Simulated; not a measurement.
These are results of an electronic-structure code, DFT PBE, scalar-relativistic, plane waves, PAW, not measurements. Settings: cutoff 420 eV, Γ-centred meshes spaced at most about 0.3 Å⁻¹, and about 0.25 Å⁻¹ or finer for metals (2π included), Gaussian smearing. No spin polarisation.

Temperature and zero-point effects are left out.

Compare these two cells of Si3Bi2Te3, each relaxed at this level.

A.

```
CELL_PARAMETERS angstrom
2.09409 1.20903 14.93354
-2.09409 1.20903 14.93354
0.00000 -2.41805 14.93354
ATOMIC_POSITIONS crystal
Si 0.12655 0.12655 0.12655
Si 0.61100 0.61100 0.61100
Si 0.86933 0.86933 0.86933
Bi 0.98776 0.98776 0.98776
Bi 0.36272 0.36272 0.36272
Te 0.76260 0.76260 0.76260
Te 0.24687 0.24687 0.24687
Te 0.50517 0.50517 0.50517
```

B.

```
CELL_PARAMETERS angstrom
4.09963 0.00000 0.00000
-2.04981 3.55038 0.00000
0.00000 0.00000 32.00808
ATOMIC_POSITIONS crystal
Si 0.33333 0.66667 0.01105
Si 0.33333 0.66667 0.08530
Si 0.00000 0.00000 0.10666
Si 0.66667 0.33333 0.98895
Si 0.66667 0.33333 0.91470
Si 0.00000 0.00000 0.89334
Bi 0.00000 0.00000 0.39459
Bi 0.33333 0.66667 0.25460
Bi 0.66667 0.33333 0.74540
Bi 0.00000 0.00000 0.60542
Te 0.33333 0.66667 0.45473
Te 0.66667 0.33333 0.32101
Te 0.00000 0.00000 0.18938
Te 0.00000 0.00000 0.81062
Te 0.66667 0.33333 0.54527
Te 0.33333 0.66667 0.67899
```

Task: Which form is favoured at zero pressure, and by what margin per atom?

Result: B is lower, by 155 meV/atom. A has space group R3m (No. 160), 28.4 Å³/atom and no gap on its mesh; B has space group P-3m1 (No. 164), 29.1 Å³/atom and no gap. The shortest distance is 2.78 Å (Si–Te) in A and 2.38 Å (Si–Si) in B. B holds Si–Si nets (shortest 2.38 Å); in A the shortest Si–Si distance is 4.14 Å. In A, around Si on its first site lie 3 Te at 2.78 Å and 3 Te at 3.16 Å; Bi on its first site is surrounded by 3 Bi at 3.05 Å and 3 Si at 3.10 Å; around Te on its first site lie 3 Si at 2.78 Å; 5 more sites not described. In B, Si on its first site is surrounded by 4 Si at 2.38–2.47 Å; around Bi on its first site lie 3 Te at 3.05 Å and 3 Te at 3.34 Å; around Te on its first site lie 3 Bi at 3.05 Å; 5 more sites not described. Both come from invented guesses.

No dispersion correction is applied, so the spacing and binding between layers, chains or molecules are poorly described (P-3m1), and this can change margins and order among such cells. These runs have no spin–orbit coupling, which can matter for Bi and Te. Cells relaxed within their symmetry can be saddle points.
